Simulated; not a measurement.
Infrared modes and screening in HfSiO₄ (anatase sites, I-4m2)

Perturbation theory with PBEsol in a plane-wave code on the PBEsol cell, ground state and force constants on an 8×8×8 mesh. Note: simulated data, non-magnetic, for a generated structure that need not be the stable one.

It is tetragonal, I-4m2 (No. 119); conventional cell a = 3.714 Å, c = 9.802 Å, 11.27 Å³ an atom. Si has 6 O at 1.74–1.88 Å; Hf has 6 O at 1.99–2.16 Å; O has 2 Si at 1.88 Å and 1 Hf at 2.16 Å; O has 1 Si at 1.74 Å and 2 Hf at 1.99 Å.

Space group I-4m2 (No. 119). a = 3.714 Å, b = 3.714 Å, c = 9.802 Å, α = 90.00°, β = 90.00°, γ = 90.00°
```csv
atom,site,symmetry,x,y,z
Si,2a,-4m2,0.0000,0.0000,0.0000
Hf,2c,-4m2,0.0000,0.5000,0.2500
O,4f,2mm.,0.0000,0.5000,0.4705
O,4e,2mm.,0.0000,0.0000,0.1778
```

Optical modes without the longitudinal term:
```csv
ω (cm⁻¹),degeneracy,"IR intensity, summed over the level ((D/Å)²/amu)"
149,2,9.97
220,2,1.41
297,2,52.52
353,1,10.64
504,2,23.36
530,1,0.00
590,1,11.07
680,1,0.00
729,1,21.38
796,2,16.28
```

The zone-centre optical frequencies run from 149 to 796 cm⁻¹, none imaginary (the rest of the zone wasn't tested). With the long-range field the highest mode reaches 883 cm⁻¹. Of the real levels 8 are infrared active, the strongest at 297 cm⁻¹.

ε∞: 3.88 along x and y, 4.04 along z. With the ions relaxed, ε⁰ is 22.6 along x and y, 9.0 along z. Born charges, averaged over directions: Si +4.06, Hf +4.68, O -2.23 to -2.14 e.

For comparison, on the r2SCAN cell the mean ε∞ is 3.65 with r2SCAN (ground state on 8×8×8; least gap 4.42 eV).

Spin-orbit coupling is left out, which matters wherever the heavy atoms make up the band edges.

Timing: 7 timed runs behind this needed 9 s to 6.6 min of wall time each (median 53 s), on 4 threads of Arm Neoverse V1. Among them: PBE band structure (6 atoms), 9 s; r2SCAN single point (6 atoms), 17 s; PBEsol relaxation (6 atoms), 34 s; PBE relaxation (6 atoms), 53 s; r2SCAN relaxation (6 atoms), 55 s; PBEsol phonon run, 6.6 min. Each time covers all that its run computed. The hosts were shared, so the times are rough. The program was a development build.
